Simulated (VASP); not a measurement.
# ZnSe: supercell bands unfolded

ZnSe, F-43m (no. 216), 16 atoms in the cell. PBE, bands of a supercell unfolded onto the primitive cell; PAW potentials Se, Zn (PBE set).

## Input

INCAR.step1:
```
PREC     = Accurate       # precision mode
ENCUT    = 450            # plane-wave cutoff, eV
EDIFF    = 1E-6           # SCF threshold, eV
ISMEAR   = 0              # smearing method
SIGMA    = 0.02           # smearing width, eV
LASPH    = T              # aspherical terms in the spheres
LREAL    = F              # projectors in reciprocal space
ALGO     = Normal         # electronic algorithm
NELM     = 120            # most SCF steps
LWAVE    = F              # write WAVECAR
LCHARG   = F              # write CHGCAR
NBANDS   = 16             # bands
KPAR     = 2            
GGA      = PE             # functional
```

INCAR.step2, as INCAR.step1 but for:
```
- LREAL = F
- LWAVE = F
- NBANDS = 16
- KPAR = 2
+ LREAL = Auto
+ LWAVE = T
+ NBANDS = 86
+ NCORE = 4
```

INCAR.step3, as INCAR.step2 but for:
```
- NELM = 120
- LWAVE = T
- NCORE = 4
+ NELM = 3
+ ISTART = 1
+ LWAVE = F
+ LKPROJ = T
+ NPAR = 1
```

KPOINTS.step1:
```
k-points
0
Gamma
  6 6 6
```

KPOINTS.step2:
```
k-points
0
Gamma
  3 3 3
```

POSCAR.prim:
```
ZnSe
1.0
    0.0000000000      2.8338000000      2.8338000000
    2.8338000000      0.0000000000      2.8338000000
    2.8338000000      2.8338000000      0.0000000000
Se Zn
1 1
Direct
    0.7500000000      0.7500000000      0.7500000000
    0.0000000000      0.0000000000      0.0000000000
```

POSCAR.step1:
```
ZnSe
1.0
    0.0000000000      2.8338000000      2.8338000000
    2.8338000000      0.0000000000      2.8338000000
    2.8338000000      2.8338000000      0.0000000000
Se Zn
1 1
Direct
    0.7500000000      0.7500000000      0.7500000000
    0.0000000000      0.0000000000      0.0000000000
```

POSCAR.step2:
```
ZnSe
1.0
    0.0000000000      5.6676000000      5.6676000000
    5.6676000000      0.0000000000      5.6676000000
    5.6676000000      5.6676000000      0.0000000000
Se Zn
8 8
Direct
    0.3750000000      0.3750000000      0.3750000000
    0.3750000000      0.3750000000      0.8750000000
    0.3750000000      0.8750000000      0.3750000000
    0.3750000000      0.8750000000      0.8750000000
    0.8750000000      0.3750000000      0.3750000000
    0.8750000000      0.3750000000      0.8750000000
    0.8750000000      0.8750000000      0.3750000000
    0.8750000000      0.8750000000      0.8750000000
    0.0000000000      0.0000000000      0.0000000000
    0.0000000000      0.0000000000      0.5000000000
    0.0000000000      0.5000000000      0.0000000000
    0.0000000000      0.5000000000      0.5000000000
    0.5000000000      0.0000000000      0.0000000000
    0.5000000000      0.0000000000      0.5000000000
    0.5000000000      0.5000000000      0.0000000000
    0.5000000000      0.5000000000      0.5000000000
```

Commands (each step's output is kept before the next begins):
```
cat potpaw_PBE.64/Se/POTCAR potpaw_PBE.64/Zn/POTCAR > POTCAR
cp INCAR.step1 INCAR
cp KPOINTS.step1 KPOINTS
cp POSCAR.step1 POSCAR
mpirun -np 4 vasp_std > vasp.out
rm WAVECAR CHG
cp INCAR.step2 INCAR
cp KPOINTS.step2 KPOINTS
cp POSCAR.step2 POSCAR
mpirun -np 4 vasp_std > vasp.out
cp INCAR.step3 INCAR
mpirun -np 1 vasp_std > vasp.out
```

## Result

- Gap after unfolding (eV): 1.29
- Smallest direct gap after unfolding (eV): 1.29
- Mean change of the direct gaps against the primitive cell (eV): 0.000

Levels next to the gap by k point of the primitive cell, with the weight of each level there (of the pseudo-orbitals, which aren't normalised, so it needn't be 1 for a state of one k point):

| k point | Highest filled (eV) | Weight | Lowest empty (eV) | Weight | Gap there in the primitive cell (eV) |
|---|---|---|---|---|---|
| (0, 0, 0) | 1.62 | 0.99 | 2.91 | 1.32 | 1.29 |
| (0.167, 0, 0) | 1.36 | 0.99 | 4.17 | 1.24 | 2.80 |
| (-0.333, 0, 0) | 0.94 | 1.00 | 4.29 | 1.20 |  |
| (-0.5, 0, 0) | 0.75 | 1.01 | 4.16 | 1.20 | 3.41 |
| (-0.167, 0.167, 0) | 1.23 | 1.00 | 5.20 | 1.22 | 3.97 |
| (0.167, 0.167, 0) | 0.93 | 1.00 | 4.90 | 1.22 | 3.97 |
| (-0.333, 0.167, 0) | 0.72 | 1.01 | 5.38 | 1.18 | 4.66 |
| (0.167, -0.5, 0) | 0.36 | 1.01 | 5.26 | 1.16 |  |
| (0.333, 0.167, 0) | 0.46 | 1.01 | 5.37 | 1.17 | 4.92 |
| (-0.333, -0.333, 0) | -0.12 | 1.02 | 5.04 | 1.04 |  |
| (-0.5, -0.5, 0) | -0.57 | 1.04 | 4.60 | 1.01 | 5.17 |
| (0.333, -0.333, 0) | 0.09 | 1.02 | 5.46 | 1.08 |  |
| (-0.333, -0.5, 0) | -0.28 | 1.03 | 5.09 | 1.05 |  |
| (0.333, 0.167, -0.5) | 0.09 | 1.01 | 6.31 | 1.17 |  |
| (-0.167, 0.167, -0.5) | -0.26 | 1.01 | 6.40 | 1.13 |  |
| (-0.333, 0.167, -0.5) | -0.94 | 1.05 | 6.08 | 1.02 |  |

VASP 6.6.1 took 57 s on 4 cores (Intel Xeon 6975P-C (Granite Rapids)), a shared host.
